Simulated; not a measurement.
## Structures of Ga3S: which is lowest?

Plane-wave DFT with scalar-relativistic PAW potentials, cutoff 420 eV, Γ-centred meshes chosen by cell and gap, Gaussian smearing with energies taken to zero width. Every cell was relaxed (cell and atoms) in a run of its own, within the symmetry of its start. Functional: PBE.

Relaxed structures (starts from databases or built by putting these elements on another compound's sites):
A. Fm-3m, 4 atoms in the computed cell, a = 6.787 Å; sites (symmetry × multiplicity) Ga -43m × 8 + m-3m × 4, S m-3m × 4; start: built
B. Pm-3m, 4 atoms in the computed cell, a = 4.311 Å; sites (symmetry × multiplicity) Ga 4/mm.m × 3, S m-3m × 1; start: built
C. R-3c, 8 atoms in the computed cell, a = 6.371 Å, c = 13.568 Å; sites (symmetry × multiplicity) Ga .2 × 18, S -3. × 6; start: built

Problem. Rank them by energy. Could pressure change the order?

Solution.
| structure | group | E − E(lowest) (meV/atom) | V (Å³/atom) | gap on mesh (eV) |
| --- | --- | --- | --- | --- |
| C | R-3c | 0.0 | 19.87 | 0.00 |
| B | Pm-3m | 91 | 20.02 | 0.00 |
| A | Fm-3m | 207 | 19.54 | 0.00 |

C is lowest, 91 meV/atom under B. The two lowest differ in volume by under 3 %, too little for a first-order estimate of what pressure does to that pair (other pairs aren't weighed here); with rigid cells even 3 % in favour of the higher one would need about 24 GPa. Other structures may lie lower than all of these, and vibrations aren't counted.

Spin polarisation was left out, and a magnetic state may lie lower.

Timing: 3 timed runs behind this (PBE cell relaxation; inputs of 4 to 8 atoms) took 17 to 74 s of wall time each, on one thread of AMD EPYC (Zen 3) or Arm Neoverse V2. Launch command: `dft run input.yaml --threads 1 --pin off --max-ram 2560MiB --backend cpu --events-out ev --progress --plain --runs-dir out`. The hosts were shared, and the program was a development build.
